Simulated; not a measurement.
The guess for Cd4Se was proposed by analogy with related compounds (P-3m1, No. 164). Its size is a guess.

Space group P-3m1 (No. 164). a = 3.300 Å, b = 3.300 Å, c = 12.600 Å, α = 90.00°, β = 90.00°, γ = 120.00°
```tsv
atom	site	symmetry	x	y	z
Cd	2d	3m.	0.3333	0.6667	0.1600
Cd	2d	3m.	0.6667	0.3333	0.3900
Se	1a	-3m.	0.0000	0.0000	0.0000
```

Method: DFT PBE, scalar-relativistic, plane waves, PAW. Cutoff 420 eV, Gaussian smearing, Γ-centred meshes. Cell and atoms relax first on a coarse mesh, the cell is then made exact in the group found at 0.06 to 0.08 Å, and last on a converged mesh; the steps can't lower the symmetry of their start. No spin polarisation.

A guess keeps its type if space group and coordination stay and the shape of the cell changes little (axis ratios within about 15 %, angles within 6°); the volume may change.

Question: Will the relaxed cell still be of the starting type?

Answer: It doesn't keep its type. The symmetry stays P-3m1 (No. 164). The volume per atom grows by 8.7 %, from 23.8 to 25.8 Å³. The shortest distance goes from 2.77 Å (Cd–Se) to 2.90 Å (Cd–Se). The ratio c/a of the conventional cell changes by a factor of 0.53. Counting neighbours within 15 % of an atom's shortest distance, the start has Cd 3/12, Se 6 and the end Cd 6, Se 6. In detail, at the end around Cd on its first site lie 3 Se at 2.90 Å, 3 Cd at 3.01 Å and 1 Cd at 3.51 Å; Cd on its second site has 6 Cd at 2.97–3.01 Å and 1 Cd at 3.51 Å; Se is surrounded by 6 Cd at 2.90 Å.

```
CELL_PARAMETERS angstrom
4.19405 0.00000 0.00000
-2.09702 3.63215 0.00000
0.00000 0.00000 8.47908
ATOMIC_POSITIONS crystal
Cd 0.33333 0.66667 0.18775
Cd 0.66667 0.33333 0.81225
Cd 0.66667 0.33333 0.39825
Cd 0.33333 0.66667 0.60175
Se 0.00000 0.00000 0.00000
```

The zero of energy is the elements' standard structures at the same level; no fitted shifts are applied.

Question: At what energy does it end?

Answer: −0.10 eV/atom.

The last run used a 12×12×4 mesh (in the run's order of axes) for its 5-atom cell and Gaussian smearing of 0.10 eV. The reference form of Se is held partly by dispersion forces, which this level lacks. Symmetry constrained the relaxation, so the result can be a saddle point. Another cell of the same search, in P-4m2, lies 14 meV/atom lower, so this cell isn't the stable form at this level.

In counts of neighbours, a slash parts the counts of unlike sites.

Run times: 3 of the runs behind this (PBE cell relaxation; inputs of 5 atoms) took 68 s to 4.4 min of wall time each, on one thread of Arm Neoverse V1. Launch command: `dft run input.yaml --threads 1 --pin off --max-ram 2560MiB --backend cpu --events-out ev --progress --plain --runs-dir out`. The hosts were shared, and the program was a development build.
